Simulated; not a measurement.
Relaxing HfGa2

Method: DFT PBE, scalar-relativistic, plane waves, PAW. Cutoff 420 eV, Γ-centred k mesh, Gaussian smearing, no spin polarisation in the final step.

The start puts HfGa2 on the cadmium chloride structure type (R-3m, No. 166), with Hf in place of Cd, Ga in place of Cl, at a guessed volume.

```yaml
crystal:
  lattice:
    - [1.71758, 0.99164, 5.18752]
    - [-1.71758, 0.99164, 5.18752]
    - [0.00000, -1.98329, 5.18752]
  atoms:
    - { symbol: Hf, position: [0.00000, 0.00000, 0.00000] }
    - { symbol: Ga, position: [0.75000, 0.75000, 0.75000] }
    - { symbol: Ga, position: [0.25000, 0.25000, 0.25000] }
```

Cell and atoms relax at zero pressure; the relaxation can't lower the symmetry of the start. After a coarse first stage the cell is made exact in the group found at 0.06 Å.

Formation energies are uncorrected and refer to the elements' standard structures at the same level.

What does it relax into?

It keeps R-3m (No. 166), but not the shape of the type it started on. Conventional cell: a = 3.145 Å, c = 19.678 Å. Hf is coordinated by 6 Ga at 2.90 Å and 6 Hf at 3.14 Å; around Ga lie 3 Ga at 2.73 Å, 3 Hf at 2.90 Å and 6 Ga at 3.14 Å.

```
Hf Ga
1.0
     1.57225    0.90774    6.55949
    -1.57225    0.90774    6.55949
     0.00000   -1.81548    6.55949
Hf Ga
1 2
Direct
  0.00000 0.00000 0.00000
  0.78160 0.78160 0.78160
  0.21840 0.21840 0.21840
```

What are its volume, energy, density and gap?

The volume per atom is 18.72 Å³, the density is 9.40 g/cm³ and the energy over the elements is -0.20 eV/atom. The gap on the 15×15×15 mesh is 0 eV (a metal).

The final run used a 15×15×15 mesh on its 3-atom cell and 0.10 eV smearing. For metals, differences of a few meV/atom aren't resolved. Spin–orbit coupling is left out. A structure relaxed within its symmetry needn't be a true minimum. The steps took about 8 core-minutes in all.